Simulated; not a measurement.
A run on InGaBi2 as one 4-atom ordering (P-4m2) on the zincblende lattice left the output below. The cell was relaxed beforehand with r2SCAN.

The cell:
```
CELL_PARAMETERS angstrom
4.64355 0.00000 0.00000
0.00000 4.64355 0.00000
0.00000 0.00000 6.54642
ATOMIC_POSITIONS crystal
Ga 0.00000 0.00000 0.00000
Bi 0.00000 0.50000 0.23370
In 0.50000 0.50000 0.50000
Bi 0.50000 0.00000 0.76630
```

The log, with set-up remarks and timings taken out:
```
scf.n_extra_bands = 5 over 28 filled bands (N_el = 56.0): the run solves 33 bands
Functional definition: HSE06
Crystal: 4 atoms, lattice volume = 141.158 Å³
Basis set: ecut = 420 eV, 2757 PW (Γ)
Bands: 33, of which v1, the nominal top of the filled ones, is band 28 counted from 1 (27 counted from 0)
Symmetry: 8 space group operations
Space group: P-4m2 (ITA 115)
k-points: 18 of 64 (time reversal used)
preconditioner: auto → none  [σ=0.020 eV  ℏωp=23.4 eV]
Exchange kernel: α = 0.2500, screened, ω = 0.2079 Å⁻¹, Wigner–Seitz truncation, v(0) = 1044.6463 eV·Å³, q-mesh 4×4×4
hybrid outer 1: dexx = +1.951e-2 eV, tail = 6.27e-5 eV
hybrid outer 2: dexx = +3.385e-6 eV, tail = 3.42e-8 eV, Δε = 3.17e-3 eV, ΔF = 4.60e-3 eV/Å
NSCF: frozen V_eff on 6 k-points
hybrid SCF converged: 2 outer / 14 inner (+7 warm-up)
Free energy (F): -34185.832285 eV
Internal energy: -34185.831228 eV  (E = F + TS)
E sigma→0 (E₀):  -34185.831756 eV
Entropy (-TS):   -0.001057 eV (-0.264 meV/atom)
Fermi energy:    7.008879 eV
--- Per-component energies (eV) ---
  E_band       = -525.499420
  E_kinetic    = 960.636451
  E_local      = -7135.060751
  E_nonlocal   = 1911.214059
  E_hartree    = 2792.236300
  E_xc         = -466.711864
  E_vxc        = -352.818045
  E_exx        = -150.085049
  E_paw        = -27453.595953
  E_vpaw       = -1193.773065
  E_ewald      = -4645.389843
  E_core_change = 0.926378
  E_smearing   = -0.001057
--- Forces (eV/Å), atoms counted from 1 ---
  atom   1  Ga      0.00000      0.00000      0.00000
  atom   2  Bi      0.00000      0.00000      0.03635
  atom   3  In      0.00000      0.00000      0.00000
  atom   4  Bi      0.00000      0.00000    -0.03635
--- Stress (GPa, compression-positive) ---
        0.277085       0.000000       0.000000
        0.000000       0.277085       0.000000
        0.000000       0.000000      -0.340471
  P = ⅓ Tr σ = 0.0712 GPa (0.712 kbar)
--- Band table (eV; the first three rows and the last of 18) ---
  k-point 0: bands = […, 0.3099, 4.5247, 4.5247, 5.5198, 7.0321, 7.0764, 7.0764, 8.5707, 8.5746, 10.3999, …]
  k-point 1: bands = […, 0.9192, 4.1352, 4.7513, 4.7513, 6.4782, 6.4782, 8.2286, 8.4749, 9.2037, 9.8239, …]
  k-point 2: bands = […, 2.2220, 2.4928, 5.2114, 5.2114, 5.7385, 5.7385, 8.5809, 8.8415, 9.4825, 9.9044, …]
  k-point 17: bands = […, -0.0631, 0.9029, 3.8404, 3.9966, 4.1446, 4.1446, 10.9702, 11.0617, 11.1694, 11.1694, …]
```

The file bands.tsv (bands near the Fermi energy, numbered from 0, rounded):
```tsv
# k_distance	band_23	band_24	band_25	band_26	band_27	band_28	band_29	band_30	band_31
# fermi_ev = 7.008881
# [0, 0, 0] at k_distance = 0.000000
# [0, 0.5, 0] at k_distance = 0.676549
# [0.5, 0.5, 0] at k_distance = 1.353099
# [0, 0, 0.5] at k_distance = 2.423490
# [0, 0.5, 0.5] at k_distance = 3.100039
# [0.5, 0.5, 0.5] at k_distance = 3.776589
# levels_relative_to = fermi_ev
0.000	-2.484	-2.484	-1.489	0.023	0.067	0.067	1.562	1.566	3.391
0.677	-5.503	-3.058	-2.791	-1.379	-0.932	1.622	2.439	4.663	4.836
1.353	-6.300	-2.477	-2.407	-2.407	-2.304	1.415	1.535	1.535	1.725
2.423	-4.516	-1.797	-1.797	-1.270	-1.270	1.572	1.833	2.474	2.896
3.100	-6.180	-1.341	-1.040	-1.023	-0.860	-0.034	0.400	4.161	4.309
3.777	-6.106	-3.169	-3.012	-2.864	-2.864	3.961	4.053	4.161	4.161
```
In order the rows are Γ, X, M, Z, R, A.

Question: Which of these blocks stood in the input: relax, gw, phonons, dielectric, magnetization (spin_orbit)?

Answer: None of them. A single point prints forces and stress when the output block asks for them.

Question: Which k mesh was typed?

Answer: 4×4×4, Γ-centred.

Question: How were the bands filled?

Answer: With smearing of width σ = 0.02 eV (Fermi-Dirac in this run).

With HSE06 the bands overlap by 0.10 eV (counted from 1, band 28 peaks at Γ and band 29 bottoms out at R): no gap. (A hybrid can keep a metallic filling that it started from; no other start was tried.)

The calculation is spin-unpolarised, and the structure need not be a phase that has been made.

Spin-orbit coupling is left out, which matters wherever the heavy atoms make up the band edges.

The stress of a hybrid is loosely converged in these runs.

Where bands overlap, v1 and c1 are numbered by the electron count and aren't everywhere filled or empty.

The meshes of the hybrids are coarse, so their gaps aren't converged to the digits shown.

Run times: 4 timed runs behind this (inputs of 4 atoms) took 17 s to 3.1 min of wall time each, on 2 threads (processor not recorded). Of these: r2SCAN relaxation, 89 s; HSE06 single point, 3.1 min. Each time covers all that its run computed. The program was a development build.
